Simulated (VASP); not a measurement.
VASP 6.6.1 run: CaS

INCAR

```
NELM = 87
ISIF = 2
NSW = 0
NBANDS = 15
SIGMA = 0.02
ISMEAR = -1
ENCUT = 520
METAGGA = MBJ
LASPH = .TRUE.
PREC = Accurate
LREAL = .FALSE.
LWAVE = .FALSE.
EDIFF = 1E-7
LCHARG = .FALSE.
IBRION = -1
```

KPOINTS

```
KPOINTS created by Atomic Simulation Environment
0
Gamma
6 6 6
0 0 0
```

POSCAR

```
Ca S
 1.0000000000000000
     0.0835000000000000    2.8268000000000000    2.8498000000000001
     2.8273999999999999    0.0250000000000000    2.9083000000000001
     2.8300000000000001    2.8879000000000001    0.0224000000000000
 Ca  S
   1   1
Cartesian
  0.0982491900000000  2.8171422800000006  2.8394705600000001
  2.9090413900000001  2.8298153600000000  2.8847691900000001
```

The recommended PBE PAW datasets give the neutral cell 16 valence electrons.

Command

```
mpirun -np 1 vasp_std
```

**Question.** How does this run end, and what does it give?

**Answer.** It converged. Results: gap between bands v and c on the k mesh 3.27 eV; least direct gap on the k mesh 3.97 eV. Band v is the last that the valence electrons fill when counted band by band, and c is the next.

OSZICAR

```
N       E                     dE             d eps       ncg     rms          rms(c)
DAV:   1     0.195503546625E+03    0.19550E+03   -0.75088E+03  3360   0.997E+02
DAV:   2     0.822041522886E+02   -0.11330E+03   -0.10687E+03  4235   0.251E+02
DAV:   3     0.775939616558E+02   -0.46102E+01   -0.45501E+01  4795   0.472E+01
DAV:   4     0.773838353043E+02   -0.21013E+00   -0.20989E+00  4492   0.909E+00
DAV:   5     0.773818230308E+02   -0.20123E-02   -0.20122E-02  4525   0.834E-01    0.893E+00
DAV:   6     0.761813255975E+02   -0.12005E+01   -0.57315E+00  4850   0.172E+01    0.115E+01
DAV:   7     0.755288090006E+02   -0.65252E+00   -0.16780E+00  3507   0.106E+01    0.148E+01
DAV:   8     0.767851544430E+02    0.12563E+01   -0.10265E+00  4116   0.624E+00    0.600E+00
DAV:   9     0.770751958496E+02    0.29004E+00   -0.49046E-01  3864   0.552E+00    0.627E+00
DAV:  10     0.774475985645E+02    0.37240E+00   -0.72455E-02  4249   0.237E+00    0.661E+00
...
DAV:  44     0.781847092693E+02   -0.20893E-05   -0.20451E-10  1680   0.111E-04    0.427E-04
DAV:  45     0.781846847690E+02   -0.24500E-04   -0.23884E-10  1680   0.115E-04    0.472E-05
DAV:  46     0.781846834552E+02   -0.13138E-05   -0.94651E-11  1680   0.805E-05    0.114E-04
DAV:  47     0.781846749884E+02   -0.84668E-05   -0.37027E-11  1680   0.443E-05    0.824E-06
DAV:  48     0.781846763311E+02    0.13426E-05   -0.23454E-11  1680   0.368E-05    0.605E-05
DAV:  49     0.781846746363E+02   -0.16947E-05   -0.66240E-12  1680   0.187E-05    0.228E-05
DAV:  50     0.781846747891E+02    0.15280E-06   -0.18899E-12  1680   0.106E-05    0.284E-05
DAV:  51     0.781846733436E+02   -0.14455E-05   -0.27401E-12  1680   0.826E-06    0.138E-06
DAV:  52     0.781846733017E+02   -0.41912E-07    0.42524E-13  1680   0.649E-06
   1 F= 0.78184673E+02 E0= 0.78184673E+02  d E =-.291078E-12
```

The MBJ potential has no energy functional, so only its levels carry meaning.

On sound settings PBEsol gives a gap of 2.06 eV on its mesh and a pressure of -0.7 GPa for the intended cell.

Run time: the VASP run behind this (2 atoms in its input) took 7.9 min of wall time on one MPI rank of Intel Xeon Platinum 8488C. The host was shared, so the time is rough.
